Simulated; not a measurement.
# Structures of Cs3W: which is lowest?

Plane-wave DFT with scalar-relativistic PAW potentials, cutoff 420 eV, Γ-centred meshes chosen by cell and gap, Gaussian smearing with energies taken to zero width. Every cell was relaxed (cell and atoms) in a run of its own, within the symmetry of its start. Functional: PBE.

Relaxed structures (starts from databases or built by putting these elements on another compound's sites):
A. Pm-3m, 4 atoms in the computed cell, a = 5.699 Å; sites (symmetry × multiplicity) Cs 4/mm.m × 3, W m-3m × 1; start: built
B. R-3c, 8 atoms in the computed cell, a = 8.174 Å, c = 24.307 Å; sites (symmetry × multiplicity) Cs .2 × 18, W -3. × 6; start: built

Task: Rank them by energy. Could pressure change the order?

Result:
```csv
structure,group,E − E(lowest) (meV/atom),V (Å³/atom),gap on mesh (eV)
B,R-3c,0.0,58.60,0.00
A,Pm-3m,108,46.28,0.00
```

B is lowest, 108 meV/atom under A. A is denser by 12.32 Å³/atom, so pressure favours it: ΔE/ΔV, with ΔE in eV and 1 eV/Å³ = 160.2 GPa, gives about 1.4 GPa for equal enthalpy if both cells were rigid, a rough figure since the two compress differently. Other structures may lie lower than all of these, and vibrations aren't counted.

Spin-orbit coupling is left out, which matters for the bands of heavy elements.

Time and hardware: of two timed runs behind this (PBE cell relaxation; inputs of 4 to 8 atoms), the shorter needed 23 s of wall time and the longer 7.6 min, on one thread of Arm Neoverse V1 or Arm Neoverse V2. Launch command: `dft run input.yaml --threads 1 --pin off --max-ram 2560MiB --backend cpu --events-out ev --progress --plain --runs-dir out`. The hosts were shared, and the program was a development build.
